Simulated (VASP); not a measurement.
TaTe:

```
CELL_PARAMETERS angstrom
0.00000 2.75063 2.75063
2.75063 0.00000 2.75063
2.75063 2.75063 0.00000
ATOMIC_POSITIONS crystal
Ta 0.00000 0.00000 0.00000
Te 0.50000 0.50000 0.50000
```

The cell comes from a database or a generator and needn't be the stable form of this composition.

| Item | Value |
| --- | --- |
| Program | VASP 6.6.1 |
| Task | relaxation of cell and atoms |
| Functional | PBE |
| Potentials or basis | VASP PAW PBE potentials, release 64 (Ta_pv, Te) |
| Cutoff | 600 eV |
| k mesh | 6 × 6 × 6 |
| Occupations | gaussian, width 0.1 eV |
| Spin | no spin polarisation |

At the start: pressure 13.8 GPa; volume 20.81 Å³/atom.

Task: Where does the relaxation end?

Result: Over 4 steps the energy falls by 86.9 meV/atom and the volume is 23.03 Å³/atom (+10.7 %); space group Fm-3m (No. 225, to 0.05 Å).

The path:
| step | energy change (eV) | largest force (eV/Å) | pressure (GPa) | volume (Å³) |
| --- | --- | --- | --- | --- |
| 1 | 0.0000 | 0.0000 | 13.80 | 41.62 |
| 2 | 0.1250 | 0.0000 | -11.20 | 53.38 |
| 3 | -0.1736 | 0.0000 | -0.38 | 46.20 |
| 4 | -0.1738 | 0.0000 | -0.05 | 46.06 |

Final structure:
```yaml
crystal:
  lattice:
    - [0.00000, 2.84502, 2.84502]
    - [2.84502, 0.00000, 2.84502]
    - [2.84502, 2.84502, 0.00000]
  atoms:
    - { symbol: Ta, position: [0.00000, 0.00000, 0.00000] }
    - { symbol: Te, position: [0.50000, 0.50000, 0.50000] }
```

Caveat: the relaxation stopped at a loose force limit of 0.05 eV/Å, so its end isn't a converged minimum.

Time and hardware: the PBE cell relaxation behind this (2 atoms in its input) took 30 s on one MPI rank of Intel Xeon Platinum 8488C (Sapphire Rapids). The command was `mpirun -np 1 vasp_std > vasp.out`. The host was shared with other jobs.
